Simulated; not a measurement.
# Property card for C

The calculation used DFT PBE, scalar-relativistic, plane waves, PAW.

Cutoff 420 eV; k points 24×24×12 on the computed 2-atom cell (Γ-centred); Gaussian smearing, width 0.10 eV; no spin polarisation.

The structure is relaxed at this level of theory with its symmetry kept, and needn't be the ground state of this composition.

```cif
data_structure
_symmetry_space_group_name_H-M 'P6/mmm'
_symmetry_Int_Tables_number 191
_cell_length_a 2.4664
_cell_length_b 2.4664
_cell_length_c 4.4264
_cell_angle_alpha 90.000
_cell_angle_beta 90.000
_cell_angle_gamma 120.000
_cell_volume 23.32
loop_
_atom_site_label
_atom_site_type_symbol
_atom_site_symmetry_multiplicity
_atom_site_Wyckoff_symbol
_atom_site_fract_x
_atom_site_fract_y
_atom_site_fract_z
_atom_site_occupancy
C1 C 2 d 0.33333 0.66667 0.50000 1
```

```json
{
 "Space group": "P6/mmm (No. 191)",
 "Volume per atom": "11.66 Å³",
 "Energy over the standard state (uncorrected)": "+0.001 eV/atom",
 "Kohn–Sham band gap": "zero, with almost no states at the Fermi level",
 "Density of states at the Fermi level": "0.0 states/eV per cell",
 "Orbital (Löwdin) character within 0.5 eV of the Fermi level": "C 2p 98 %"
}
```

The cell holds layers, chains or molecules and no dispersion correction was added, so their binding is poorly described.

The cell was found from a structure generator's guess, not taken from experiment. Löwdin shares on free-atom orbitals overweight diffuse shells.

Wall time of the runs with 2 atoms in the input, where recorded: PBE single point, 43 s; PBE cell relaxation, 51 s. They ran on one thread of Intel Xeon at 2.5 GHz (Skylake/Cascade Lake). Launch command: `dft run input.yaml --threads 1 --pin off --max-ram 2560MiB --backend cpu --events-out ev --progress --plain --runs-dir out`. This isn't a like-for-like benchmark. The hosts were shared, and the program was a development build.
